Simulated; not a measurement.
# MgSe: pressure and energy less free atoms against volume scale

All results are calculated. Periodic Kohn-Sham DFT of a crystal at fixed atoms, scaled to volume_scale times the given cell; pressure positive in compression, energy less spherical unpolarised free atoms, largest_vzz the field gradient of largest size among the nuclei.

The cell before it is scaled or strained (space group F-43m, No. 216):
```
MgSe
1.0
      0.0000     2.9979     2.9979
      2.9979     0.0000     2.9979
      2.9979     2.9979     0.0000
Mg Se
1 1
Direct
  0.00000 0.00000 0.00000
  0.25000 0.25000 0.25000
```

Settings of every row: method all-electron LAPW; functional PBE; relativity scalar; k mesh 10x10x10; filling fermi-dirac; smearing width 0.03 eV; basis error target 1 meV/atom; nucleus gaussian.

Atom start moment: 0 on all atoms.

Limits: the cell comes from a prototype or a list of computed structures and needn't be the stable phase.

| row | volume scale | V (Å³/atom) | pressure (GPa) | energy less free atoms (eV/atom) |
| --- | --- | --- | --- | --- |
| 1 | 0.95 | 25.596 | 2.548 | -3.7392 |
| 2 | 0.975 | 26.27 | 1.188 | -3.747 |
| 3 | 1 | 26.945 | -0.009 | -3.7494 |
| 4 | 1.025 | 27.617 | ? | ? |
| 5 | 1.05 | 28.291 | -1.989 | -3.7406 |

Question: what pressure and energy less free atoms should row 4 give?

Worked fit of pressure. Take u = (V_r/V)^(2/3) − 1 with V_r = 26.608 Å³ an atom, which is twice the finite (Eulerian) strain; such expansions in the strain, on which the Birch-Murnaghan equation of state is built, carry the rest volume and the bulk modulus. The shown rows have u = 0.02619, 0.00856, -0.00836, -0.04006. Least squares give pressure = 0.57 + 70.903 × u + 175.46 × u² GPa; a straight line predicts inner rows, each left out in turn, worse (root mean square 0.12 against 0.0037 GPa). The rows lie off it by 0.001, -0.002, 0.001, 0.000. The pressure vanishes at u = -0.0082, or V = 26.94 Å³ an atom, and there the bulk modulus at fixed shape and fractions is B = −V dP/dV = (2/3)(1 + u) dP/du = 45 GPa. The withheld row has u = -0.02451, so the fit gives 0.57 + 70.903 × (-0.02451) + 175.46 × (-0.02451)² = -1.062 GPa.

The calculation gave -1.062 GPa. The fit meets it to the printed digit.

Worked fit of energy less free atoms. Take u = (V_r/V)^(2/3) − 1 with V_r = 26.608 Å³ an atom, which is twice the finite (Eulerian) strain; such expansions in the strain, on which the Birch-Murnaghan equation of state is built, carry the rest volume and the bulk modulus. The shown rows have u = 0.02619, 0.00856, -0.00836, -0.04006. Least squares give energy less free atoms = −3.74883 + 0.1411 × u + 8.652 × u² eV/atom; a straight line predicts inner rows, each left out in turn, worse (root mean square 0.0059 against 1.8e-05 eV/atom). All shown rows lie on it to the printed digit. Its lowest point lies at u = -0.0082, or V = 26.94 Å³ an atom, and the curvature there gives the bulk modulus at fixed shape and fractions, B = (4/9)(1 + u)² E″(u)/V = 45 GPa. The withheld row has u = -0.02451, so the fit gives −3.74883 + 0.1411 × (-0.02451) + 8.652 × (-0.02451)² = -3.7471 eV/atom.

The calculation gave -3.747 eV/atom. The fit lies 0.0001 eV/atom (0.98 % of the column's range) below it, one unit of the last digit.

Run times: 5 timed runs behind this (inputs of 2 atoms) took 13 to 19 s of wall time each (median 13 s), on one thread of Arm Neoverse V2. Launch command: `dft run input.yaml --threads 1 --pin off --max-ram 2048MiB --backend cpu --events-out ev --progress --plain --runs-dir out`. The hosts were shared, and the program was a development build.
